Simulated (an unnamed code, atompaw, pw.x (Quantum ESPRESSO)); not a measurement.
**nickel (Ni): does the PAW (atompaw) potential hold in the solid?**

nickel (Ni), PAW, made with atompaw 4.2.0.5 (PBE, scalar-relativistic). Core [Ar], reference 3d8 4s2 4p0. Waves: 4s (bound): rc 2.35 bohr; 4s channel at 3.2 Ry: rc 2.35 bohr; 4p (bound, empty): rc 3.00 bohr; 4p channel at 0.7 Ry: rc 3.00 bohr; 3d (bound): rc 1.80 bohr; 3d channel at -0.25 Ry: rc 1.80 bohr. Local part: vpsmatchnc scheme with l = 3 at 0 Ry, radius 2.75 bohr. Core correction: smooth core density matched at 2.65 bohr. Augmentation charge: besselshape compensation charge, radius 2.75 bohr; PAW radius 3.00 bohr; waves and projectors: custom polynom2 7 10 vanderbiltortho.

Atomic tests: cutoffs needed: 25 Ry and 140 Ry (the cutoffs (Ry, on a coarse ladder) from which the occupation-weighted sum of valence levels, in a spherical-Bessel basis at the reference potential, stays within 10 and 1 mRy of its value at 400 Ry); ghost test: no extra level below or beside the all-electron valence levels (s, p, d, f tested) (spherical-Bessel basis up to 400 Ry, 20 bohr box); lowest eigenvalue of the overlap operator: 0.29 (s channel).

Crystal test: diamond Ni in pw.x 7.5, no spin, 9³ k-points, Fermi–Dirac smearing 0.01 Ry, cutoffs 170/900 Ry. The reference is all-electron LAPW (unnamed code) with the same functional, mesh and smearing; V0 and B0 come from Birch–Murnaghan fits to the pressures at five volumes. Errors are pseudo minus all-electron; Δ is the rms difference of the E(V) curves that follow from these fits, minima aligned, over ±6 % about the mean V0. Mesh and smearing are coarse, so the numbers serve the comparison and aren't converged zero-temperature values; the lattice is a test structure that the element need not adopt. Spin polarisation and strong correlation are left out, which matters for this element.

All-electron: a0 = 5.102 Å (V0 = 16.60 Å³/atom), B0 = 90.1 GPa.

Task: How far does the potential miss the all-electron equation of state?

Result: mean pressure error (GPa): -1.45; a0 (Å): 5.078; a0 error (%): -0.47; B0 error (%): +35.2; Δ (meV/atom): 5.4. The largest radius (3.00 bohr) exceeds half the bond length (2.09 bohr), so the spheres overlap, which is one possible source of error among others. This is a poor potential for the solid.

| V (Å³/atom) | P all-electron (GPa) | P pseudo (GPa) |
| --- | --- | --- |
| 15.750 | 5.38 | 5.26 |
| 16.165 | 2.55 | 1.56 |
| 16.579 | 0.11 | -1.51 |
| 16.993 | -2.00 | -4.08 |
| 17.408 | -3.82 | -6.24 |

Task: At the middle volume, how do free energy and pressure move when the wave cutoff is lowered (ecutrho held at 900 Ry)?

Result:

```csv
cutoff (Ry),shift of F (meV/atom),shift of P (GPa)
76,+52.3,+0.16
102,+41.8,-0.14
136,+14.6,+0.30
```

Input at the middle volume:

```
&control
  calculation='scf', prefix='x', pseudo_dir='./', outdir='./tmp', tstress=.true., disk_io='low'
/
&system
  ibrav=0, nat=2, ntyp=1, ecutwfc=170, ecutrho=900, nbnd=18,
  occupations='smearing', smearing='fd', degauss=0.01
/
&electrons
  conv_thr=1e-09, mixing_beta=0.4, electron_maxstep=70
/
ATOMIC_SPECIES
Ni 1.0 Ni.UPF
CELL_PARAMETERS angstrom
  0.00000000 2.54987825 2.54987825
  2.54987825 0.00000000 2.54987825
  2.54987825 2.54987825 0.00000000
ATOMIC_POSITIONS crystal
Ni 0.0000 0.0000 0.0000
Ni 0.2500 0.2500 0.2500
K_POINTS automatic
9 9 9 0 0 0
```

```bash
pw.x < Ni.scf.in > Ni.scf.out
```

Lines of the output:

```
Message from routine setup:
     using ibrav=0 with symmetry is DISCOURAGED, use correct ibrav instead
     lattice parameter (alat)  =       6.8145  a.u.
     unit-cell volume          =     223.7613 (a.u.)^3
     number of electrons       =        20.00
     number of Kohn-Sham states=           18
     kinetic-energy cutoff     =     170.0000  Ry
     charge density cutoff     =     900.0000  Ry
     scf convergence threshold =      1.0E-09
     Exchange-correlation= SLA PW PBX PBC
     number of k points=    35  Fermi-Dirac smearing, width (Ry)=  0.0100
     iteration #  1     ecut=   170.00 Ry     beta= 0.40
     total energy              =    -370.82322801 Ry
     estimated scf accuracy    <       0.30106074 Ry
     iteration #  2     ecut=   170.00 Ry     beta= 0.40
     total energy              =    -371.09524077 Ry
     estimated scf accuracy    <       0.40175307 Ry
     iteration #  3     ecut=   170.00 Ry     beta= 0.40
     total energy              =    -371.24172953 Ry
     estimated scf accuracy    <       0.00509907 Ry
     iteration #  4     ecut=   170.00 Ry     beta= 0.40
     total energy              =    -371.24827695 Ry
     estimated scf accuracy    <       0.00220925 Ry
     iteration #  5     ecut=   170.00 Ry     beta= 0.40
     total energy              =    -371.24881274 Ry
     estimated scf accuracy    <       0.00027699 Ry
     iteration #  6     ecut=   170.00 Ry     beta= 0.40
     total energy              =    -371.24901833 Ry
     estimated scf accuracy    <       0.00000827 Ry
     iteration #  7     ecut=   170.00 Ry     beta= 0.40
     total energy              =    -371.24901929 Ry
     estimated scf accuracy    <       0.00000658 Ry
     iteration #  8     ecut=   170.00 Ry     beta= 0.40
     total energy              =    -371.24901821 Ry
     estimated scf accuracy    <       0.00000365 Ry
     iteration #  9     ecut=   170.00 Ry     beta= 0.40
     total energy              =    -371.24901833 Ry
     estimated scf accuracy    <       0.00000118 Ry
     iteration # 10     ecut=   170.00 Ry     beta= 0.40
     total energy              =    -371.24901846 Ry
     estimated scf accuracy    <       0.00000051 Ry
     iteration # 11     ecut=   170.00 Ry     beta= 0.40
     total energy              =    -371.24901867 Ry
     estimated scf accuracy    <       0.00000052 Ry
     iteration # 12     ecut=   170.00 Ry     beta= 0.40
     total energy              =    -371.24901794 Ry
     estimated scf accuracy    <       0.00000099 Ry
     iteration # 13     ecut=   170.00 Ry     beta= 0.40
     total energy              =    -371.24901828 Ry
     estimated scf accuracy    <          5.1E-09 Ry
     iteration # 14     ecut=   170.00 Ry     beta= 0.40
     the Fermi energy is    10.7704 ev
!    total energy              =    -371.24901829 Ry
     estimated scf accuracy    <          6.9E-10 Ry
     smearing contrib. (-TS)   =      -0.02432751 Ry
     convergence has been achieved in  14 iterations
          total   stress  (Ry/bohr**3)                   (kbar)     P=      -15.10
```

The run at the middle volume (35 k-points, 14 iterations) took about 1.9 min on one core of a shared host (Intel(R) Xeon(R) Platinum 8488C, 192 threads, 744 GiB, load 44).
